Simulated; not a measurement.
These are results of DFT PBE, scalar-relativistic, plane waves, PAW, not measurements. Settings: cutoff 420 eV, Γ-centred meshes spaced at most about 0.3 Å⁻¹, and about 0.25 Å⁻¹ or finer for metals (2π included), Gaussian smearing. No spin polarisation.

All energies are static (0 K, no zero-point motion).

Two forms of In2BAs3 were relaxed alike.

1.

```
In B As
1.0
    -2.70782    2.70782    4.96273
     2.70782   -2.70782    4.96273
     2.70782    2.70782   -4.96273
In B As
2 1 3
Direct
  0.50000 0.00000 0.50000
  0.00000 0.50000 0.50000
  0.50000 0.50000 0.00000
  0.69493 0.69493 0.00000
  0.30507 0.30507 0.00000
  0.00000 0.00000 0.00000
```

2.

```
In B As
1.0
     4.26818    0.00000    0.00000
    -2.13409    3.69635    0.00000
     0.00000    0.00000    8.85731
In B As
2 1 3
Direct
  0.66667 0.33333 0.22385
  0.66667 0.33333 0.77615
  0.00000 0.00000 0.00000
  0.00000 0.00000 0.50000
  0.33333 0.66667 0.00000
  0.33333 0.66667 0.50000
```

Question: Which is lower in energy, and by how much?

Answer: Cell 1 is lower, by 142 meV/atom. Cell 1 has space group I4/mmm (No. 139), 24.3 Å³/atom and no gap on its mesh; cell 2 has space group P-6m2 (No. 187), 23.3 Å³/atom and no gap. The shortest distance is 1.93 Å (B–As) in cell 1 and 2.46 Å (B–As and As–As) in cell 2. Cell 2 holds As–As nets (shortest 2.46 Å); in cell 1 the shortest As–As distance is 3.03 Å. Even the lower one lies +0.49 eV/atom against the reference forms of the elements (uncorrected), so neither is stable at this level. In cell 1, In has 2 As at 2.71 Å, 2 B at 2.71 Å and 4 As at 3.33 Å; around B lie 2 As at 1.93 Å and 4 In at 2.71 Å; around As on a site of symmetry 4mm lie 1 B at 1.93 Å and 1 As at 3.03 Å; 1 more site not described. In cell 2, In has 3 B at 3.16 Å, 3 As at 3.16 Å and 6 As at 3.47 Å; B is surrounded by 3 As at 2.46 Å and 6 In at 3.16 Å; around As on its first site lie 3 As at 2.46 Å and 6 In at 3.47 Å; 2 more sites not described. Both come from invented guesses. The lowest form computed isn't among them: it has space group P-4m2 (No. 115), 21.4 Å³/atom and lies 40 meV/atom below the best shown.

No dispersion correction is applied, so the spacing and binding between layers, chains or molecules are poorly described (I4/mmm), and this can change margins and order among such cells. Cells relaxed within their symmetry can be saddle points. Some candidate types were left out of the draw beforehand, so a known form may be missing.
